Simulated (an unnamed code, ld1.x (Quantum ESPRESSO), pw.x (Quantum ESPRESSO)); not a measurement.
**From atom to crystal: ultrasoft potential for Zn (Z = 30)**

```
Element                 : Zn
Generator               : ld1.x (Quantum ESPRESSO) 7.5
Type                    : ultrasoft
Functional              : LDA (PW92)
Relativity              : scalar-relativistic
Frozen core             : [Ar]
Valence charge          : 12
Reference configuration : 3d10 4s2 4p0
Partial waves           : 4s (bound): rcut 1.55, rcutus 1.75 bohr; 4s channel at 1.55 Ry: rcut 1.55, rcutus 1.75 bohr; 4p (bound, empty): rcut 3.15, rcutus 3.45 bohr; 4p channel at 0.85 Ry: rcut 3.15, rcutus 3.45 bohr; 3d (bound): rcut 1.10, rcutus 1.50 bohr; 3d channel at -0.45 Ry: rcut 1.10, rcutus 1.50 bohr
Local potential         : all-electron potential smoothed inside 2.15 bohr (lloc = -1)
Core correction         : a·sin(br)/r model core, default radius (core density twice the valence density)
Augmentation charge     : PSQ, inside the norm-conserving radii
```

Atomic tests: cutoffs needed: 50 Ry and 90 Ry (the cutoffs (Ry, on a coarse ladder) from which the occupation-weighted sum of valence levels, in a spherical-Bessel basis at the reference potential, stays within 10 and 1 mRy of its value at 400 Ry); ghost test: no extra level below or beside the all-electron valence levels (s, p, d, f tested) (spherical-Bessel basis up to 400 Ry, 20 bohr box); configuration tests: 1 of 9 tests not solved or not reliable.

Crystal test: bcc Zn in pw.x 7.5, no spin, 15³ k-points, Fermi–Dirac smearing 0.01 Ry, cutoffs 110/880 Ry. The reference is all-electron LAPW (unnamed code) with the same functional, mesh and smearing; V0 and B0 come from Birch–Murnaghan fits to the pressures at five volumes. Errors are pseudo minus all-electron; Δ is the rms difference of the E(V) curves that follow from these fits, minima aligned, over ±6 % about the mean V0. Mesh and smearing are coarse, so the numbers serve the comparison and aren't converged zero-temperature values; the lattice is a test structure that the element need not adopt.

All-electron: a0 = 3.014 Å (V0 = 13.69 Å³/atom), B0 = 94.2 GPa.

Q: How far does the potential miss the all-electron equation of state?

A: mean pressure error (GPa): +3.26. The pressure does not cross zero within the volumes sampled, so no fit is given. The largest radius (3.45 bohr) exceeds half the bond length (2.46 bohr), so the spheres overlap, which is one possible source of error among others. This is a poor potential for the solid. Atomic configuration tests: 1 of 9 tests not solved or not reliable.

```
V (Å³/atom)  P all-electron (GPa)  P pseudo (GPa)
     12.853                  7.02           10.50
     13.191                  3.86            7.08
     13.529                  1.15            4.37
     13.867                 -1.17            1.99
     14.205                 -3.16            0.05
```

Q: At the middle volume, how do free energy and pressure move when the wave cutoff is lowered (ecutrho held at 880 Ry)?

A:

```json
{"cutoff (Ry)": "50", "shift of F (meV/atom)": "+105.2", "shift of P (GPa)": "-2.44"}
{"cutoff (Ry)": "66", "shift of F (meV/atom)": "+57.4", "shift of P (GPa)": "-2.58"}
{"cutoff (Ry)": "88", "shift of F (meV/atom)": "+4.5", "shift of P (GPa)": "+0.28"}
```

Input at the middle volume:

```
&control
  calculation='scf', prefix='x', pseudo_dir='./', outdir='./tmp', tstress=.true., disk_io='none'
/
&system
  ibrav=0, nat=1, ntyp=1, ecutwfc=110, ecutrho=880, nbnd=14,
  occupations='smearing', smearing='fd', degauss=0.01
/
&electrons
  conv_thr=1e-09, mixing_beta=0.4, electron_maxstep=70
/
ATOMIC_SPECIES
Zn 1.0 Zn.UPF
CELL_PARAMETERS angstrom
  -1.50107331 1.50107331 1.50107331
  1.50107331 -1.50107331 1.50107331
  1.50107331 1.50107331 -1.50107331
ATOMIC_POSITIONS crystal
Zn 0.0000 0.0000 0.0000
K_POINTS automatic
15 15 15 0 0 0
```

```bash
pw.x < Zn.scf.in > Zn.scf.out
```

Lines of the output:

```
Message from routine setup:
     using ibrav=0 with symmetry is DISCOURAGED, use correct ibrav instead
     lattice parameter (alat)  =       4.9132  a.u.
     unit-cell volume          =      91.2982 (a.u.)^3
     number of electrons       =        12.00
     number of Kohn-Sham states=           14
     kinetic-energy cutoff     =     110.0000  Ry
     charge density cutoff     =     880.0000  Ry
     scf convergence threshold =      1.0E-09
     Exchange-correlation= PW
     number of k points=   120  Fermi-Dirac smearing, width (Ry)=  0.0100
     iteration #  1     ecut=   110.00 Ry     beta= 0.40
     total energy              =    -156.76504480 Ry
     estimated scf accuracy    <       0.03924894 Ry
     iteration #  2     ecut=   110.00 Ry     beta= 0.40
     total energy              =    -156.77569067 Ry
     estimated scf accuracy    <       0.00477047 Ry
     iteration #  3     ecut=   110.00 Ry     beta= 0.40
     total energy              =    -156.77629772 Ry
     estimated scf accuracy    <       0.00045772 Ry
     iteration #  4     ecut=   110.00 Ry     beta= 0.40
     total energy              =    -156.77631075 Ry
     estimated scf accuracy    <       0.00000923 Ry
     iteration #  5     ecut=   110.00 Ry     beta= 0.40
     total energy              =    -156.77631359 Ry
     estimated scf accuracy    <       0.00000185 Ry
     iteration #  6     ecut=   110.00 Ry     beta= 0.40
     total energy              =    -156.77631382 Ry
     estimated scf accuracy    <       0.00000004 Ry
     iteration #  7     ecut=   110.00 Ry     beta= 0.40
     total energy              =    -156.77631383 Ry
     estimated scf accuracy    <          2.1E-09 Ry
     iteration #  8     ecut=   110.00 Ry     beta= 0.40
     the Fermi energy is    12.7593 ev
!    total energy              =    -156.77631383 Ry
     estimated scf accuracy    <          1.8E-10 Ry
     smearing contrib. (-TS)   =      -0.00133354 Ry
     The total energy is F=E-TS. E is the sum of the following terms:
     one-electron contribution =     -52.45130664 Ry
     hartree contribution      =      43.77219392 Ry
     xc contribution           =     -55.72359211 Ry
     ewald contribution        =     -92.37227546 Ry
     convergence has been achieved in   8 iterations
          total   stress  (Ry/bohr**3)                   (kbar)     P=       43.70
     Message from routine punch:
     Nothing written, as per user request (disk_io='none')
```

The run at the middle volume (120 k-points, 8 iterations) took about 46 s on one core of a shared host (Neoverse-V1, 64 threads, 495 GiB, load 9).
